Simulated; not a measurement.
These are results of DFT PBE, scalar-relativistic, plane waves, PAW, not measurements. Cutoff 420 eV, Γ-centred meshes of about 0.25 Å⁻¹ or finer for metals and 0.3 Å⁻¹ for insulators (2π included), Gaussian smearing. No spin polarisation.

Temperature and zero-point effects are left out.

Two forms of Al2W3 were relaxed alike.

A.

```yaml
crystal:
  lattice:
    - [2.23084, 1.28798, 4.56126]
    - [-2.23084, 1.28798, 4.56126]
    - [0.00000, -2.57595, 4.56126]
  atoms:
    - { symbol: Al, position: [0.60287, 0.60287, 0.60287] }
    - { symbol: Al, position: [0.39713, 0.39713, 0.39713] }
    - { symbol: W, position: [0.19102, 0.19102, 0.19102] }
    - { symbol: W, position: [0.80898, 0.80898, 0.80898] }
    - { symbol: W, position: [0.00000, 0.00000, 0.00000] }
```

B.

```yaml
crystal:
  lattice:
    - [-1.60869, 1.60869, 7.56391]
    - [1.60869, -1.60869, 7.56391]
    - [1.60869, 1.60869, -7.56391]
  atoms:
    - { symbol: Al, position: [0.20042, 0.20042, 0.00000] }
    - { symbol: Al, position: [0.79958, 0.79958, 0.00000] }
    - { symbol: W, position: [0.00000, 0.00000, 0.00000] }
    - { symbol: W, position: [0.39899, 0.39899, 0.00000] }
    - { symbol: W, position: [0.60101, 0.60101, 0.00000] }
```

Question: Which would you expect to be lower, and how large is the difference?

Answer: B is lower, by 36 meV/atom. A has Al and W ordered on bcc sites, space group R-3m (No. 166), 15.7 Å³/atom and no gap on its mesh; B has Al and W ordered on bcc sites, space group I4/mmm (No. 139), 15.7 Å³/atom and no gap. Counting all near atoms (those within 1.25 times the shortest distance at each site; a plus sign parts nearer from farther groups; a slash parts the counts of unlike sites), A has Al 8+6, W 8+6 and B has Al 8+6, W 14/8+6. In A, Al has 7 W at 2.72–2.82 Å, 1 Al at 2.82 Å, 3 W at 3.11 Å and 3 Al at 3.11 Å; around W on a site of symmetry 3m lie 4 W at 2.61–2.66 Å, 4 Al at 2.79–2.82 Å, 3 Al at 3.11 Å and 3 W at 3.23 Å; around W on a site of symmetry -3m lie 2 W at 2.61 Å, 6 Al at 2.72 Å and 6 W at 3.23 Å. In B, Al is surrounded by 4 Al at 2.73 Å, 4 W at 2.73 Å, 2 W at 3.00–3.03 Å and 4 Al at 3.22 Å; around W on a site of symmetry 4/mmm lie 8 W at 2.74 Å, 2 Al at 3.03 Å and 4 W at 3.22 Å; W on a site of symmetry 4mm is surrounded by 4 Al at 2.73 Å, 4 W at 2.74 Å, 1 Al at 3.00 Å and 5 W at 3.06–3.22 Å. Both come from trial cells of a structure search.

Spin–orbit coupling, which can matter for W, is left out. With atoms moved at random, B came back. A had no clear such test and can be a saddle point.

Wall times, where recorded: PBE cell relaxation (2 runs, 5 atoms), 99 s to 2 min each on one thread; PBE phonon run, 11 min on 3 threads. They ran on Intel Xeon Platinum 8259CL (Skylake/Cascade Lake). Launch command of the longest: `dft run input.yaml --threads 3 --pin off --max-ram 7680MiB --backend cpu --events-out ev --progress --plain --runs-dir out`. The times give a sense of scale, and aren't a controlled comparison. The hosts were shared, and the program was a development build.
